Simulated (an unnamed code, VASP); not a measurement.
# Cr: VASP beside the unnamed code

```
CELL_PARAMETERS angstrom
0.00000 2.55356 2.55356
2.55356 0.00000 2.55356
2.55356 2.55356 0.00000
ATOMIC_POSITIONS crystal
Cr 0.12500 0.12500 0.12500
Cr 0.87500 0.87500 0.87500
```

Alike in both runs: task single point; functional BLYP; k mesh 12 × 12 × 12; occupations fermi-dirac, width 0.1 eV; no spin polarisation.

|  | VASP | unnamed code |
| --- | --- | --- |
| version | VASP 6.6.1 | unnamed code |
| potentials or method | VASP PAW PBE potentials, release 64 (Cr_pv) | plane waves (420 eV) with PAW, scalar-relativistic |
| plane-wave cutoff (eV) | 520 | 420 |
| valence electrons in the cell | 24 | 28 |

VASP gave:

| Property | Result |
| --- | --- |
| pressure (GPa) | 4.3 |

Question: What did the unnamed code give for the same quantities?

Answer: Pressure (GPa): 4.1.

The two sets of potentials don't hold the same shells in valence.

Caveats: the PAW data sets were made with another functional, which shifts forces and pressure a little (VASP); the run has no spin polarisation. Spin polarisation is off, so any magnetic state and its effect on volume and gap are missing.

Cost of the runs:

- unnamed code: 0.9 s of wall time on 2 threads of an Intel Xeon 6975P-C (Granite Rapids), started by `dft run input.yaml --threads 2 --pin off --max-ram 5120MiB --backend cpu --events-out ev --progress --plain --runs-dir out`.

Each time is that of a single run on a host shared with other jobs, which can slow it. A time includes anything else that the run computed. The unnamed code was a development build. These times show the scale of the cost.
